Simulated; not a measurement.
All numbers below come from DFT PBE, scalar-relativistic, plane waves, PAW. All cells share a 420 eV cutoff and Γ-centred k meshes spaced at most about 0.3 Å⁻¹ (about 0.25 or finer for metals, 2π included). Spin is collinear in cells that carry moments; the others ran without spin or lost their moments.

Temperature and zero-point effects are left out.

Question: Which of these relaxed structures of HfVSe4 is the lowest in energy?
A.
(parallel moments up to 1.9 μB)
Space group P4/mmm (No. 123). a = 4.537 Å, b = 4.537 Å, c = 6.397 Å, α = 90.00°, β = 90.00°, γ = 90.00°
```tsv
atom	site	symmetry	x	y	z
Hf	1c	4/mmm	0.5000	0.5000	0.0000
V	1b	4/mmm	0.0000	0.0000	0.5000
Se	4i	2mm.	0.0000	0.5000	0.2581
```

B.
(opposed moments near 1.0 μB)
Space group P-6m2 (No. 187). a = 3.529 Å, b = 3.529 Å, c = 14.135 Å, α = 90.00°, β = 90.00°, γ = 120.00°
```tsv
atom	site	symmetry	x	y	z
Hf	1b	-6m2	0.0000	0.0000	0.5000
V	1a	-6m2	0.0000	0.0000	0.0000
Se	2i	3m.	0.6667	0.3333	0.6217
Se	2h	3m.	0.3333	0.6667	0.8901
```

C.
(no moments)
Space group P-3m1 (No. 164). a = 3.576 Å, b = 3.576 Å, c = 13.619 Å, α = 90.00°, β = 90.00°, γ = 120.00°
```json
{"atom": "Hf", "site": "1a", "symmetry": "-3m.", "x": "0.0000", "y": "0.0000", "z": "0.0000"}
{"atom": "V", "site": "1b", "symmetry": "-3m.", "x": "0.0000", "y": "0.0000", "z": "0.5000"}
{"atom": "Se", "site": "2d", "symmetry": "3m.", "x": "0.6667", "y": "0.3333", "z": "0.3908"}
{"atom": "Se", "site": "2d", "symmetry": "3m.", "x": "0.6667", "y": "0.3333", "z": "0.8781"}
```

Answer: C. The next of these, B, lies 55 meV/atom higher. Counting Se atoms around Hf and V (those within 1.25 times the shortest such distance or 1.15 times the sum of covalent radii, 1.27 where that leaves under three): C has Hf 6, V 6; B has Hf 6, V 6; A has Hf 8, V 8. All come from invented guesses. The lowest form computed is the arrangement of C with opposed moments near 1.2 μB (P-3m1), 23 meV/atom below it.

Weakly bound directions are ill-defined at this level, which has no dispersion term (P-3m1, P-6m2), and this can change margins and order among such cells. These runs have no spin–orbit coupling, which can matter for Hf. In P-3m1 an odd number of electrons in the primitive cell allows no gap without spin; a larger cell or a magnetic state could open one. No Hubbard U is applied to the 3d shell of V. The magnetic state reached may not be the lowest. Cells relaxed within their symmetry can be saddle points. Some structure types and database cells were kept out of the candidates from the start, so a known form may be missing.
